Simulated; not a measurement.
input.yaml

```yaml
crystal:
  lattice:
    - [-1.5277407751, 1.5277407751, 1.5277407751]
    - [1.5277407751, -1.5277407751, 1.5277407751]
    - [1.5277407751, 1.5277407751, -1.5277407751]
  atoms:
    - { symbol: V, position: [0.0, 0.0, 0.0] }
hamiltonian:
  xc: revpbe
  pseudopotentials:
    kind: paw
    paw:
      V: "pseudopotentials/V.paw"
basis:
  ecutwfc: 420
  fft_grid_basis: typed
kpoints:
  mp_grid: { grid: [24, 24, 24], shift: [0, 0, 0] }
magnetization:
  spin_polarized: false
scf:
  occupations: { method: fermi_dirac, width: 0.1 }
output:
  stress: true
```

and its output:

```
Engine: dft, x86_64-unknown-linux-gnu
Pseudopotentials: kind: paw
Pseudopotential: V, paw, valence charge 13, recommended cutoff 420 eV (normal) 
Functional definition: revPBE
  parameter kappa = 1.245
  parameter beta = 0.06672455060314922
  exchange = pbe_x(kappa = kappa, mu = beta*pi^2/3)
  correlation = pbe_c(beta = beta)
Crystal: 1 atoms, lattice volume = 14.263 Å³
Basis set: ecut = 420 eV, 321 PW (Γ)
Bands: 11, of which v1, the nominal top of the filled ones, is band 7 counted from 1 (6 counted from 0)
Symmetry: 48 space group operations
Space group: Im-3m (ITA 229), of the structure as read, at distance tolerance 2.4e-5 Å
k-points: 413 of 13824
Non-local potential: V, projectors of the file, l = 0: 3, l = 1: 2, l = 2: 3, l = 3: 1
PAW form: soft (Blöchl's): semilocal exchange-correlation on the pseudo side does not see the compensation charge
PAW frozen core: V, regenerated for the run's functional, and the local potential with it (the file was generated under x = pbe(κ = 0.804, μ = 0.2195149727645171), c = pbe(β = 0.06672455060314922))
PAW one-centre angular grid: V, 590 points (default); XC on 64 Gauss nodes
Initial density: superposition of atomic densities (neutral atoms: chi_scale 0, normalization atom), corrected by the library's trained network
Initial wavefunctions: pseudopotential atomic-orbital guess
Functional: x = revpbe(κ = 1.245, μ = 0.2195149727645171), c = pbe(β = 0.06672455060314922)
SCF iter   1: F=—  HF=-2915.577952 eV  |F-HF|=—  |Δ(HF+E_count)|=         —  Δρ=3.48e-3  dr2=6.16e-4  ethr=1.77e-3  ⟨swp⟩=4.0  Hψ=22792  notcnv=0
SCF iter   2: F=—  HF=-2915.577999 eV  |F-HF|=—  |Δ(HF+E_count)|=   4.68e-5  Δρ=1.79e-3  dr2=1.59e-4  ethr=4.74e-6  ⟨swp⟩=1.0  Hψ=7847  notcnv=0
SCF iter   3: F=—  HF=-2915.578090 eV  |F-HF|=—  |Δ(HF+E_count)|=   9.09e-5  Δρ=4.58e-4  dr2=2.30e-5  ethr=1.23e-6  ⟨swp⟩=2.6  Hψ=6591  notcnv=0
SCF iter   4: F=—  HF=-2915.578078 eV  |F-HF|=—  |Δ(HF+E_count)|=   1.21e-5  Δρ=6.99e-5  dr2=6.50e-7  ethr=1.77e-7  ⟨swp⟩=2.9  Hψ=7454  notcnv=0
iter 5 did not close the SCF: its close was put off for the readings that it lacked (scf_convergence_deferred on its scf_iter line)
SCF iter   5: F=-2915.578078 eV  HF=-2915.578078 eV  |F-HF|=2.18e-8  |Δ(HF+E_count)|=   1.25e-7  Δρ=1.79e-5  dr2=3.56e-8  ethr=5.00e-9  ⟨swp⟩=1.1  Hψ=4575  notcnv=0
SCF iter   6: F=-2915.578078 eV  HF=-2915.578078 eV  |F-HF|=8.91e-11  |Δ(HF+E_count)|=   6.88e-9  Δρ=1.53e-6  dr2=1.54e-10  ethr=2.74e-10  ⟨swp⟩=2.0  Hψ=13425  notcnv=0
SCF 1 converged in 6 iterations: F = -2915.578078 eV  dr2 = 1.54e-10
SCF converged after 6 iterations
Free energy (F): -2915.578078 eV
Harris-Foulkes:  -2915.578078 eV  (|F-HF|=8.91e-11)
Internal energy: -2915.517633 eV  (E = F + TS)
E sigma→0 (E₀):  -2915.547856 eV
Entropy (-TS):   -0.060444 eV (-60.444 meV/atom)
Fermi energy:    15.559344 eV
--- Per-component energies (eV) ---
  E_band       = -158.159225
  E_kinetic    = 334.860831
  E_local      = -932.954947  (includes V_loc(G=0)·N_el)
  E_nonlocal   = -46.635034
  E_hartree    = 424.089363
  E_xc         = -130.144712
  E_vxc        = -164.732012  (∫ρ·V_xc dr)
  E_paw        = -1115.461242  (= ΣΔE_a)
  E_vpaw       = -196.876568  (= ΣTr[D̂ρ^β])
  E_aug_tail   = 0.000257  (compensation charges beyond the density's cutoff)
  E_ewald      = -1449.234815
  E_core_change = -0.037333  (= ΣΔE_core)
  E_smearing   = -0.060444  (= −TS)
  E_closure    = 0.000000  (closes the sum)
  Σ components = -2915.578078   (vs F -2915.578078, Δ=0.00e0)
--- Stress (GPa, compression-positive) ---
       -6.252370      -0.000000      -0.000000
       -0.000000      -6.252370      -0.000000
        0.000000      -0.000000      -6.252370
  P = ⅓ Tr σ = -6.2524 GPa (-62.524 kbar)
```

Cost: the revPBE equation of state behind this took 6.4 s of wall time on one thread (processor not recorded). The program was a development build.
